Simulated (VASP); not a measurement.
# InAs (F-43m) in VASP: single point with r2SCAN

Aim: the single point of InAs with r2SCAN.

Program: VASP 6.6.1. These are calculated values, not measurements. Logs are shortened: lines on timing, memory, paths and dates and some standing lists are left out, and cuts for length are marked.

**Measured values to compare with.**

A printed reference work, data compilation reports, for a bulk crystal of InAs at 4.2 K: band gap 0.418 eV (direct).

How close the calculation comes is told below.

### 1 The cell of the first run

The structure is cubic, space group F-43m (No. 216). Conventional cell: a = 6.108 Å, b = 6.108 Å, c = 6.108 Å, α = 90.00°, β = 90.00°, γ = 90.00°. In (site symmetry -43m) has 4 As at 2.65 Å within 3.5 Å. Within 3.5 Å of As (site symmetry -43m) lie 4 In at 2.65 Å.

### 2 Single point, r2SCAN

POSCAR

```
InAs
1.0
    0.0000000000      3.0542329978      3.0542329978
    3.0542329978      0.0000000000      3.0542329978
    3.0542329978      3.0542329978      0.0000000000
In As
1 1
Direct
    0.0000000000      0.0000000000      0.0000000000
    0.2500000000      0.2500000000      0.2500000000
```

INCAR.step1

```
ALGO = Normal
EDIFF = 1E-5
ENCUT = 550
GGA = PE
GGA_COMPAT = F
ISMEAR = -5
LASPH = T
LCHARG = F
LREAL = F
LWAVE = T
NBANDS = 16
NELM = 120
PREC = Accurate
SIGMA = 0.01
```

INCAR.step2

```
ALGO = Normal
EDIFF = 1E-6
ENCUT = 550
GGA_COMPAT = F
ISIF = 2
ISMEAR = -5
ISTART = 1
LASPH = T
LCHARG = T
LELF = T
LMIXTAU = T
LREAL = F
LVHAR = T
LWAVE = F
METAGGA = R2SCAN
NBANDS = 16
NELM = 120
PREC = Accurate
SIGMA = 0.01
```

KPOINTS

```
k-points
0
Gamma
  10 10 10
```

Potentials or basis: VASP PAW PBE potentials, release 64 (In_d, As).

Started as:

```console
cat potpaw_PBE.64/In_d/POTCAR potpaw_PBE.64/As/POTCAR > POTCAR
cp INCAR.step1 INCAR
mpirun -np 1 vasp_std > vasp.out
cp INCAR.step2 INCAR
mpirun -np 1 vasp_std > vasp.out
```

OUTCAR:

```text
EDIFF = 1E-6
   ENCUT = 550
   ISIF = 2
   ISMEAR = -5
   ISTART = 1
   LASPH = T
   LREAL = F
   METAGGA = R2SCAN
   NELM = 120
   PREC = Accurate

 ion  position               nearest neighbor table
   1  0.000  0.000  0.000-   2 2.65   2 2.65   2 2.65   2 2.65
   2  0.250  0.250  0.250-   1 2.65   1 2.65   1 2.65   1 2.65

  LATTYP: Found a face centered cubic cell.
 ALAT       =     6.1084659956

  Lattice vectors:

 A1 = (   0.0000000000,   3.0542329978,   3.0542329978)
 A2 = (   3.0542329978,   0.0000000000,   3.0542329978)
 A3 = (   3.0542329978,   3.0542329978,   0.0000000000)

Analysis of symmetry for initial positions (statically):
=====================================================================
 Subroutine PRICEL returns:
 Original cell was already a primitive cell.

 Routine SETGRP: Setting up the symmetry group for a
 face centered cubic supercell.

 Subroutine GETGRP returns: Found 24 space group operations
 (whereof 24 operations were pure point group operations)
 out of a pool of 48 trial point group operations.

The static configuration has the point symmetry T_d .

Analysis of symmetry for dynamics (positions and initial velocities):
=====================================================================
 Subroutine PRICEL returns:
 Original cell was already a primitive cell.

 Routine SETGRP: Setting up the symmetry group for a
 face centered cubic supercell.

 Subroutine GETGRP returns: Found 24 space group operations
 (whereof 24 operations were pure point group operations)
 out of a pool of 48 trial point group operations.

The dynamic configuration has the point symmetry T_d .

 Subroutine INISYM returns: Found 24 space group operations
 (whereof 24 operations are pure point group operations),
 and found     1 'primitive' translations

----------------------------------------------------------------------------------------

                                     Primitive cell

  volume of cell :      56.9818

  direct lattice vectors                    reciprocal lattice vectors
     0.000000000  3.054232998  3.054232998    -0.163707222  0.163707222  0.163707222
     3.054232998  0.000000000  3.054232998     0.163707222 -0.163707222  0.163707222
     3.054232998  3.054232998  0.000000000     0.163707222  0.163707222 -0.163707222

  length of vectors
     4.319337728  4.319337728  4.319337728     0.283549226  0.283549226  0.283549226

  position of ions in fractional coordinates (direct lattice)
     0.000000000  0.000000000  0.000000000
     0.250000000  0.250000000  0.250000000

  ion indices of the primitive-cell ions
   primitive index   ion index
                 1           1
                 2           2

----------------------------------------------------------------------------------------

 KPOINTS: k-points

Automatic generation of k-mesh.
 Grid dimensions read from file:
 generate k-points for:   10   10   10

 Generating k-lattice:

  Cartesian coordinates                     Fractional coordinates (reciprocal lattice)
    -0.016370722  0.016370722  0.016370722     0.100000000  0.000000000  0.000000000
     0.016370722 -0.016370722  0.016370722     0.000000000  0.100000000  0.000000000
     0.016370722  0.016370722 -0.016370722     0.000000000  0.000000000  0.100000000

  Length of vectors
     0.028354923  0.028354923  0.028354923

  Shift w.r.t. Gamma in fractional coordinates (k-lattice)
     0.000000000  0.000000000  0.000000000

 TETIRR: Found    148 inequivalent tetrahedra from     6000

 Subroutine IBZKPT returns following result:
 ===========================================

 Found     47 irreducible k-points:

 Following reciprocal coordinates:
            Coordinates               Weight
  0.000000  0.000000  0.000000      1.000000
  0.100000  0.000000  0.000000      8.000000
  0.200000  0.000000  0.000000      8.000000
  0.300000  0.000000  0.000000      8.000000
  0.400000  0.000000  0.000000      8.000000
  0.500000  0.000000  0.000000      4.000000
[... 16 lines left out ...]
  0.300000  0.300000  0.000000      6.000000
  0.400000  0.300000  0.000000     24.000000
 [... further k-points ...]
   k-points           NKPTS =     47   k-points in BZ     NKDIM =     47   number of bands    NBANDS=     16
   number of dos      NEDOS =    301   number of ions     NIONS =      2
   total plane-waves  NPLWV =  46656
   dimension x,y,z NGX =    36 NGY =   36 NGZ =   36
   dimension x,y,z NGXF=    72 NGYF=   72 NGZF=   72
   ions per type =               1   1
   NGX,Y,Z   is equivalent  to a cutoff of  13.86, 13.86, 13.86 a.u.
   NGXF,Y,Z  is equivalent  to a cutoff of  27.71, 27.71, 27.71 a.u.
 SYSTEM =  unknown system
   PREC   = accura    normal or accurate (medium, high low for compatibility)
   ISTART =      1    job   : 0-new  1-cont  2-samecut
   ICHARG =      0    charge: 1-file 2-atom 10-const
   ISPIN  =      1    spin polarized calculation?
   LNONCOLLINEAR =      F non collinear calculations
   LSORBIT =      F    spin-orbit coupling
   LASPH  =      T    aspherical Exc in radial PAW
   ENCUT  =  550.0 eV  40.42 Ry    6.36 a.u.   8.26  8.26  8.26*2*pi/ulx,y,z
   NELM   =    120;   NELMIN=  2; NELMDL=  0     # of ELM steps
   EDIFF  = 0.1E-05   stopping-criterion for ELM
   LREAL  =      F    real-space projection
   EDIFFG = 0.1E-04   stopping-criterion for IOM
   NSW    =      0    number of steps for IOM
   IBRION =     -1    ionic relax: 0-MD 1-quasi-New 2-CG
   NFREE  =      0    steps in history (QN), initial steepest desc. (CG)
   ISIF   =      2    stress and relaxation
   ISYM   =      2    0-nonsym 1-usesym 2-fastsym
   POTIM  = 0.5000    time-step for ionic-motion
   TEBEG  =    0.0;   TEEND  =   0.0 temperature during run
   PSTRESS=    0.0 pullay stress
   NELECT =      18.0000    total number of electrons
   NUPDOWN=      -1.0000    fix difference up-down
   EMIN   =  10.00;   EMAX   =-10.00  energy-range for DOS
   EFERMI =   0.00;   METHOD = LEGACY
   ISMEAR =    -5;   SIGMA  =   0.01  broadening in eV -4-tet -1-fermi 0-gaus
   EFERMI_NEDOS =   21; number of points for ismear=-14 and -15
   IALGO  =     38    algorithm
   IMIX   =      4    mixing-type and parameters
     AMIX     =   0.40;   BMIX     =  1.00
     AMIX_MAG =   1.60;   BMIX_MAG =  1.00
  volume/ion in A,a.u.               =      28.49       192.27
  Fermi-wavevector in a.u.,A,eV,Ry     =   1.114945  2.106941 16.913439  1.243103
  Thomas-Fermi vector in A             =   2.251545
   LORBIT       =      0    0 simple, 1 ext, 2 COOP (PROOUT), +10 PAW based schemes
   METAGGA = R2SCAN    functional components
   LHFCALC =     F    Hartree Fock is set to
   AEXX    =    0.0000 exact exchange contribution
   IVDW    =     0    specifies the selected vdW correction
   LEPSILON=     F    determine dielectric tensor
   LRPA    =     F    only Hartree local field effects (RPA)
 non-spin polarized calculation
 Fermi weights with tetrahedron method with Bloechl corrections
  energy-cutoff  :      550.00
  volume of cell :       56.98
 maximum number of plane-waves:      1695
 NGX is ok and might be reduce to    36

 number of electron      18.0000002 magnetization

 Free energy of the ion-electron system (eV)
  ---------------------------------------------------
  ext. energy  EPLUGINS =         0.00000000
  ---------------------------------------------------
  free energy    TOTEN  =       -38.06172152 eV

  energy without entropy =      -38.06172152  energy(sigma->0) =      -38.06172152

 E-fermi :   4.0506     XC(G=0):  -9.5179

 val. band max:        3.9693126800   @ k =   0.0000   0.0000   0.0000
 cond. band min:       4.0513532910   @ k =   0.0000   0.0000   0.0000
 fundamental gap:      0.0820406109
 Fermi energy:         4.0506071999

 k-point     1 :       0.0000    0.0000    0.0000
  band No.  band energies     occupation
      1     -10.8236      2.00000
      2     -10.8236      2.00000
      3     -10.8236      2.00000
      4     -10.6891      2.00000
      5     -10.6891      2.00000
      6      -8.1332      2.00000
[... 8 lines left out ...]
     15      14.0674      0.00000
     16      14.0674      0.00000

 k-point     2 :       0.1000    0.0000    0.0000
  band No.  band energies     occupation
      1     -10.8364      2.00000
      2     -10.8199      2.00000
      3     -10.8199      2.00000
      4     -10.6892      2.00000
      5     -10.6892      2.00000
      6      -8.0292      2.00000
[... 8 lines left out ...]
     15      13.3919      0.00000
     16      13.3919      0.00000

 k-point     3 :       0.2000    0.0000    0.0000
  band No.  band energies     occupation
      1     -10.8684      2.00000
      2     -10.8106      2.00000
      3     -10.8106      2.00000
      4     -10.6887      2.00000
      5     -10.6887      2.00000
      6      -7.7347      2.00000
[... 8 lines left out ...]
     15      12.9334      0.00000
     16      13.0034      0.00000

 k-point     4 :       0.3000    0.0000    0.0000
  band No.  band energies     occupation
      1     -10.9052      2.00000
      2     -10.8006      2.00000
      3     -10.8006      2.00000
      4     -10.6867      2.00000
      5     -10.6867      2.00000
      6      -7.3082      2.00000
[... 8 lines left out ...]
     15      13.2337      0.00000
     16      13.2337      0.00000
[... 324 lines left out ...]
 k-point    22 :      -0.2000    0.2000    0.0000
  band No.  band energies     occupation
      1     -10.9176      2.00000
      2     -10.7955      2.00000
      3     -10.7915      2.00000
      4     -10.6927      2.00000
      5     -10.6846      2.00000
      6      -7.1629      2.00000
[... 8 lines left out ...]
     15      14.2831      0.00000
     16      15.0689      0.00000

 k-point    23 :       0.3000    0.3000    0.0000
  band No.  band energies     occupation
      1     -10.9487      2.00000
      2     -10.7726      2.00000
      3     -10.7726      2.00000
      4     -10.7109      2.00000
      5     -10.6746      2.00000
      6      -7.0311      2.00000
[... 8 lines left out ...]
     15      15.0406      0.00000
     16      16.3292      0.00000

 k-point    24 :       0.4000    0.3000    0.0000
  band No.  band energies     occupation
      1     -10.9689      2.00000
      2     -10.7650      2.00000
      3     -10.7629      2.00000
      4     -10.7136      2.00000
      5     -10.6724      2.00000
      6      -6.6876      2.00000
[... 8 lines left out ...]
     15      15.5378      0.00000
     16      16.5088      0.00000

 [... further k-points ...]

------------------------ aborting loop because EDIFF is reached ----------------------------------------

  FORCE on cell =-STRESS in cart. coord.  units (eV):
  Direction    XX          YY          ZZ          XY          YZ          ZX
  --------------------------------------------------------------------------------------
  -------------------------------------------------------------------------------------
  Total        0.0013876      0.0013876      0.0013876      0.0000000      0.0000000     -0.0000000
  in kB        0.0390160      0.0390160      0.0390160      0.0000000      0.0000000     -0.0000000
  external PRESSURE =       0.0390160 kB  Pullay stress =       0.0000000 kB

 VOLUME and BASIS-vectors are now :
 -----------------------------------------------------------------------------
  energy-cutoff  :      550.00
  volume of cell :       56.98
      direct lattice vectors                 reciprocal lattice vectors
     0.000000000  3.054232998  3.054232998    -0.163707222  0.163707222  0.163707222
     3.054232998  0.000000000  3.054232998     0.163707222 -0.163707222  0.163707222
     3.054232998  3.054232998  0.000000000     0.163707222  0.163707222 -0.163707222

 POSITION                                       TOTAL-FORCE (eV/Angst)
 -----------------------------------------------------------------------------------
      0.00000      0.00000      0.00000         0.000000      0.000000      0.000000
      1.52712      1.52712      1.52712        -0.000000     -0.000000     -0.000000
 -----------------------------------------------------------------------------------
    total drift:                                0.000000      0.000000     -0.000000

  FREE ENERGIE OF THE ION-ELECTRON SYSTEM (eV)
  ---------------------------------------------------
  free  energy   TOTEN  =       -38.0617215198 eV

  energy  without entropy=      -38.0617215198  energy(sigma->0) =      -38.06172152
```

Wall time 4.5 min (1 thread of Intel Xeon 8481C, shared host); peak memory 0.24 GiB.

Results:

```yaml
Free_energy: -38.0617 eV
Pressure: 0.0 GPa
Band_gap_on_the_k_mesh: 0.08 eV
```

Levels at points of the mesh, in eV from the valence-band top:
| k point | band 6 | band 7 | band 8 | band 9 | band 10 | band 11 | band 12 | band 13 |
| --- | --- | --- | --- | --- | --- | --- | --- | --- |
| (0.00, 0.00, 0.00) | -12.10 | 0.00 | 0.00 | 0.00 | 0.08 | 4.26 | 4.26 | 4.26 |
| (0.50, 0.00, 0.00) | -10.65 | -5.72 | -0.97 | -0.97 | 1.25 | 5.03 | 5.03 | 7.24 |
| (0.50, 0.50, 0.00) | -10.12 | -5.80 | -2.29 | -2.29 | 1.87 | 2.35 | 9.63 | 9.73 |

Caveat: semilocal functionals underestimate gaps, and a narrow one can read as zero; the PAW data sets were made with another functional, which shifts forces and pressure a little; spin-orbit coupling is left out, which moves the levels of the heavy elements.

### 3 Against experiment

Step 2. Against the measured gap of InAs, 0.418 eV (direct; 4.2 K; a printed reference work, data compilation), the calculated 0.08 eV is off by -0.34 eV. Spin-orbit coupling on As, In is left out. The value is that of r2SCAN, without temperature or zero-point motion.
